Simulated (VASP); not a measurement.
A run of VASP 6.6.1 is set up as follows.

POSCAR

```
ZrS2
1.0
    4.2754000000      0.0000000000      0.0000000000
   -2.1377000000      3.7026100000      0.0000000000
    0.0000000000      0.0000000000      3.6090000000
Zr S
1 2
Direct
    0.6666700000      0.3333300000      0.5000000000
    0.0000000000      0.0000000000      0.5000000000
    0.3333300000      0.6666700000      0.0000000000
```

Contents of INCAR.step1:

```
SYSTEM = ZrS2
PREC = Accurate
ENCUT = 520
EDIFF = 1E-5
ISMEAR = -1
SIGMA = 0.05
LREAL = .False.
LASPH = .True.
NELM = 80
ALGO = Normal
ISIF = 2
LWAVE = .True.
GGA = PE
```

File INCAR.step2:

```
SYSTEM = ZrS2
PREC = Accurate
ENCUT = 520
EDIFF = 1E-7
ISMEAR = -1
SIGMA = 0.05
LREAL = .False.
LASPH = .True.
NELM = 80
ALGO = Normal
ISIF = 2
LWAVE = .False.
LCHARG = .False.
GGA = PE
LHFCALC = .True.
HFSCREEN = 0.2
AEXX = 0.25
PRECFOCK = Fast
ISTART = 1
```

Contents of KPOINTS:

```
Automatic mesh
0
Gamma
  4 4 4
  0 0 0
```

Potentials or basis: VASP PAW PBE potentials, release 64 (Zr_sv, S).

Command:

```bash
$ cat potpaw_PBE.64/Zr_sv/POTCAR potpaw_PBE.64/S/POTCAR > POTCAR
$ cp INCAR.step1 INCAR
$ mpirun -np 1 vasp_std > vasp.out
$ cp INCAR.step2 INCAR
$ mpirun -np 1 vasp_std > vasp.out
```

What does it give for the pressure?

-2.3 GPa.

What does it give for the band gap on the k mesh?

0.56 eV, direct.

Stress tensor (GPa, compression positive):
```
-3.96 -0.01  0.00
-0.01 -3.97  0.00
 0.00  0.00  1.00
```

Caveat: the k mesh is coarse (spacing up to 0.44 Å⁻¹), so the values aren't converged, least of all with exact exchange; the PAW data sets were made with another functional, which shifts forces and pressure a little. A k mesh can miss the band edges.

Timing: the HSE(alpha single point behind this (3 atoms in its input) needed 9.4 min on one MPI rank of AMD EPYC 9R45 (Zen 5). The host was shared, so the time is rough.
